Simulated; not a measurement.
CdBr₂ (CdCl2 type), relaxed with r2SCAN+rVV10. Space group R-3m (No. 166), trigonal; a = 3.982 Å, c = 18.851 Å in the conventional setting, 28.76 Å³ an atom. Around Cd lie 6 Br at 2.78 Å; around Br lie 3 Cd at 2.78 Å.

The axes x, y and z are those of this cell:
```
CELL_PARAMETERS angstrom
1.99076 1.14937 6.28369
-1.99076 1.14937 6.28369
0.00000 -2.29873 6.28369
ATOMIC_POSITIONS crystal
Cd 0.00000 0.00000 0.00000
Br 0.25027 0.25027 0.25027
Br 0.74973 0.74973 0.74973
```

Unstrained: With PBE the valence top lies at Γ–S₀ (0.50 of the way from Γ) and the conduction bottom at Γ, 2.809 eV higher; the smallest vertical gap, at Γ, is 2.989 eV. r2SCAN gives an indirect gap of 3.443 eV, from Γ–S₀ (0.51 of the way from Γ) to Γ; the least direct gap is 3.630 eV at Γ. With HSE06 the valence top lies at Γ–S₀ (0.51 of the way from Γ) and the conduction bottom at Γ, 4.010 eV higher; the smallest vertical gap, at Γ, is 4.203 eV. Meshes: PBE 8×8×8, r2SCAN 8×8×8, HSE06 6×6×6. Strains are changes of length per length. After each strain the atoms were relaxed again with r2SCAN+rVV10 within the symmetry that the strain leaves, so tilts or polar shifts that break it weren't tested; points keep the names that they have in the unstrained zone. The values are computed, spin-unpolarised, and not measurements.

Question: For epitaxial -0.71 % in the xy plane, how far does the free direction move, and what happens to the gap?

Answer: The normal strain at zero normal stress is +0.69 %, 0.98 of the in-plane strain with the sign turned. r2SCAN: the gap goes from 3.443 to 3.499 eV (+0.056 eV); the edges go from Γ–S₀ (0.51) → Γ to (-0.021, 1/6, -0.188) → Γ. HSE06: the gap goes from 4.010 to 4.064 eV (+0.054 eV); the edges go from Γ–S₀ (0.51) → Γ to (-0.021, 1/6, -0.188) → Γ.

Spin-orbit coupling is left out.

Where an edge lies off the special points, it is a point of the mesh or the k point where a search put PBE's edge or least direct gap, reused for the other functionals, whose own edges may lie a little apart.

Coordinates of k points refer to the reciprocal vectors of the primitive cell of the runs.

Run times: 8 timed runs behind this (inputs of 3 atoms) took 8.5 s to 13 min of wall time each (median 72 s), on 2 to 4 threads of Arm Neoverse N1 or Intel Xeon at 2.5 GHz (Skylake/Cascade Lake). For example: PBE band structure, 12 s on 2 threads; r2SCAN single point (2 runs), 8.5 to 21 s each on 2 to 4 threads; r2SCAN+rVV10 relaxation, 96 s on 2 threads; HSE06 single point (2 runs), 3.5 to 13 min each on 2 to 4 threads. Launch command of the longest: `dft run input.yaml --threads 2 --pin off --max-ram 2211MiB --backend cpu --events-out ev --progress --plain --runs-dir out`. Each time covers all that its run computed. The hosts were shared, and the program was a development build.
